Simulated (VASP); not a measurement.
The system is LaP.

```
La P
1.0
     3.64966    0.00000    0.00000
     0.00000    3.64966    0.00000
     0.00000    0.00000    3.64966
La P
1 1
Direct
  0.00000 0.00000 0.00000
  0.50000 0.50000 0.50000
```

The cell was built by a generator and needn't be a form met in nature.

Program: VASP 6.6.1. Alike in all runs: task single point; potentials or basis VASP PAW PBE potentials, release 64 (La, P); no spin polarisation; cell as given; cutoff (eV) 520; smearing fermi-dirac 0.02 eV. Hardware: 1 thread of Intel(R) Xeon(R) Platinum 8488C (Sapphire Rapids) (shared host).

Task: Order these runs on this cell by their wall time, lowest first.
A. level HSE06; k mesh 4 × 4 × 4; exchange at q = 0 truncated; grid for exact exchange (PRECFOCK) Normal; screening parameter 0.2079 1/A; mesh quality coarse
B. level r2SCAN; k mesh 6 × 6 × 6; mesh quality not flagged
C. level r2SCAN; k mesh 3 × 3 × 3; mesh quality coarse

Result: C (23 s), B (54 s), A (370 s).

Caveats: some runs use coarse meshes.
